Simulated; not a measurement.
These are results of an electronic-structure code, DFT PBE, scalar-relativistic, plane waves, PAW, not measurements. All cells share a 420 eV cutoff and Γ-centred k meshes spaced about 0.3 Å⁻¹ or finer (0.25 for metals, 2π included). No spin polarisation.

Temperature and zero-point effects are left out.

Two relaxed structures of Cs3Rb3B:

1.

Space group P31m (No. 157). a = 9.051 Å, b = 9.051 Å, c = 8.292 Å, α = 90.00°, β = 90.00°, γ = 120.00°
| atom | site | symmetry | x | y | z |
| --- | --- | --- | --- | --- | --- |
| Cs | 2b | 3.. | 0.3333 | 0.6667 | 0.0183 |
| Cs | 1a | 3.m | 0.0000 | 0.0000 | 0.0722 |
| Rb | 3c | ..m | 0.6837 | 0.0000 | 0.5434 |
| B | 1a | 3.m | 0.0000 | 0.0000 | 0.6960 |

2.

Space group R32:H (No. 155). a = 9.388 Å, b = 9.388 Å, c = 22.033 Å, α = 90.00°, β = 90.00°, γ = 120.00°
| atom | site | symmetry | x | y | z |
| --- | --- | --- | --- | --- | --- |
| Cs | 9e | .2 | 0.6890 | 0.6667 | 0.1667 |
| Rb | 9d | .2 | 0.3317 | 0.3333 | 0.3333 |
| B | 3a | 32 | 0.0000 | 0.0000 | 0.0000 |

Question: Which is lower in energy, and by how much?

Answer: Cell 1 is lower, by 6 meV/atom. Cell 1 has space group P31m (No. 157), 84.0 Å³/atom and no gap on its mesh; cell 2 has space group R32 (No. 155), 80.1 Å³/atom and no gap. Counting Cs or Rb atoms around B (for each partner element, those within 1.25 times its shortest distance or 1.15 times the sum of covalent radii, where it is the nearest in units of that sum or under 1.3), cell 1 has B 4 and cell 2 has B 3. The lower one is the more open, so pressure narrows the difference. Even the lower one lies +0.60 eV/atom against the reference forms of the elements (uncorrected), so neither is stable at this level. In cell 1, Cs on a site of symmetry 3 is surrounded by 3 Rb at 5.01 Å, 6 Cs at 5.23–5.24 Å, 3 Rb at 5.34 Å and 3 B at 5.87 Å; around Rb lie 1 B at 3.13 Å, 6 Cs at 4.84–5.34 Å and 2 Rb at 4.96 Å; B is surrounded by 1 Cs at 3.12 Å, 3 Rb at 3.13 Å, 1 Cs at 5.17 Å and 6 Cs at 5.87 Å; 1 more site not described. In cell 2, Cs is surrounded by 6 Rb at 4.70–4.90 Å, 2 B at 4.76 Å, 4 Cs at 5.25 Å and 2 Cs at 5.78 Å; around Rb lie 1 B at 3.14 Å and 6 Cs at 4.70–4.90 Å; B has 3 Rb at 3.14 Å and 6 Cs at 4.76 Å. Both come from trial cells of a structure search, whose lowest cell (P1, 80.6 Å³/atom) lies 92 meV/atom below the lower of the two.

For metals, differences of a few meV/atom aren't resolved. A magnetic state wasn't ruled out in cells without spin, among them P31m, R32. With atoms moved at random, cell 2 (by 99 meV/atom) fell into a lower structure. Cell 1 had no clear such test and can be a saddle point. Some types were kept out of the candidates beforehand, so the set may lack a known form.

Time and hardware: 3 of the runs behind this (PBE cell relaxation; inputs of 7 atoms) took 2 to 10 min of wall time each, on one thread of Arm Neoverse V1. Launch command: `dft run input.yaml --threads 1 --pin off --max-ram 2560MiB --backend cpu --events-out ev --progress --plain --runs-dir out`. The hosts were shared, so the times are rough. The program was a development build.
